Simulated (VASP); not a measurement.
# SnSe₂: Mössbauer parameters, by potentials

SnSe₂, P-3m1 (no. 164), 3 atoms in the cell.

| Potentials | Quadrupole splitting of Sn (mm/s) | Time (s) |
|---|---|---|
| Sn_d, Se | -0.045 | 7.3 |
| Sn, Se | -0.059 | 6.0 |
| Sn_d_GW, Se_GW | -0.039 | 9.4 |

## Input of the first row

INCAR:
```
SYSTEM = SnSe2
GGA      = PE             ! functional
PREC     = Accurate       ! precision mode
ENCUT    = 400            ! plane-wave cutoff, eV
EDIFF    = 1E-7           ! SCF threshold, eV
LREAL    = .False.        ! projectors in reciprocal space
LASPH    = .True.         ! aspherical terms in the spheres
ALGO     = Normal         ! electronic algorithm
NELM     = 120            ! most SCF steps
LWAVE    = .False.        ! write WAVECAR
LCHARG   = .False.        ! write CHGCAR
ISMEAR   = 0              ! smearing method
SIGMA    = 0.02           ! smearing width, eV
KPAR     = 2            
LEFG     = .True.       
QUAD_EFG = -132 0        
```

KPOINTS:
```
k-points
0
Gamma
  7 7 4
```

POSCAR:
```
SnSe2
1.0
    3.8110000000      0.0000000000      0.0000000000
   -1.9055000000      3.3004228138      0.0000000000
    0.0000000000      0.0000000000      6.1360000000
Sn Se
1 2
Direct
    0.0000000000      0.0000000000      0.0000000000
    0.6666666667      0.3333333333      0.7510000000
    0.3333333333      0.6666666667      0.2490000000
```

Commands:
```
cat potpaw_PBE.64/Sn_d/POTCAR potpaw_PBE.64/Se/POTCAR > POTCAR
mpirun -np 2 vasp_std > vasp.out
```

Changes of the last row against the first:
```
- cat potpaw_PBE.64/Sn_d/POTCAR potpaw_PBE.64/Se/POTCAR > POTCAR
+ cat potpaw_PBE.64/Sn_d_GW/POTCAR potpaw_PBE.64/Se_GW/POTCAR > POTCAR
```

VASP 6.6.1 took 7.3 s on 2 cores (Intel Xeon 6975P-C (Granite Rapids)), a shared host.
